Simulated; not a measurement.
Theory: DFT PBE, scalar-relativistic, plane waves, PAW. Cutoff 420 eV, Γ-centred meshes of about 0.25 Å⁻¹ or finer for metals and 0.3 Å⁻¹ for insulators (2π included), Gaussian smearing. No spin polarisation.

Temperature and zero-point effects are left out.

Two relaxed structures of Mg5ZrN2:

A. Space group P4/nmm (No. 129), tetragonal, a = 3.212 Å, c = 26.508 Å. Mg on its first site has 1 N at 2.11 Å and 12 Mg at 3.10–3.21 Å; Mg on its second site is surrounded by 5 N at 2.26–2.27 Å, 8 Mg at 3.10–3.21 Å and 4 Zr at 3.11 Å; Mg on its third site is surrounded by 12 Mg at 3.19–3.21 Å; Zr is surrounded by 1 N at 2.13 Å, 5 N at 2.28–2.37 Å, 4 Mg at 3.11 Å and 8 Zr at 3.21–3.38 Å; around N on its first site lie 1 Mg at 2.11 Å, 1 Zr at 2.13 Å and 4 Mg at 2.27 Å; 3 more sites not described.

B. Space group P-6m2 (No. 187), hexagonal, a = 3.193 Å, c = 15.538 Å. Mg on a site of symmetry 3m has 3 N at 2.16 Å, 3 Zr at 3.11 Å and 9 Mg at 3.19–3.27 Å; around Mg on a second site of symmetry 3m lie 12 Mg at 3.16–3.27 Å; Mg on a site of symmetry -6m2 is surrounded by 12 Mg at 3.16–3.19 Å; Zr is surrounded by 6 N at 2.30 Å, 6 Mg at 3.11 Å and 6 Zr at 3.19 Å; around N lie 3 Mg at 2.16 Å and 3 Zr at 2.30 Å.

Task: Which is lower in energy, and by how much?

Result: A is lower, by 54 meV/atom. A has space group P4/nmm (No. 129), 17.1 Å³/atom and no gap on its mesh; B has space group P-6m2 (No. 187), 17.2 Å³/atom and no gap. Counting Mg or Zr atoms around N (for each partner element, those within 1.25 times its shortest distance or 1.15 times the sum of covalent radii, where it is the nearest in units of that sum or under 1.3; a plus sign parts groups by distance over the sum of covalent radii; a slash parts the counts of unlike sites), A has N 1+5/6 and B has N 6. Both come from trial cells of a structure search.

A magnetic state wasn't ruled out in cells without spin, among them P-6m2. Trial moments fell under 0.15 μB along the way in P4/nmm; another start might hold them. With atoms moved at random, A and B came back.

Wall time of the runs with 8 to 16 atoms in the input, where recorded: PBE single point (2 runs), 17 to 54 s each; PBE cell relaxation (2 runs), 2.2 to 7.6 min each. They ran on one thread of Arm Neoverse V2. Launch command: `dft run input.yaml --threads 1 --pin off --max-ram 2560MiB --backend cpu --events-out ev --progress --plain --runs-dir out`. The times give a sense of scale, and aren't a controlled comparison. The hosts were shared with other jobs. The program was a development build.
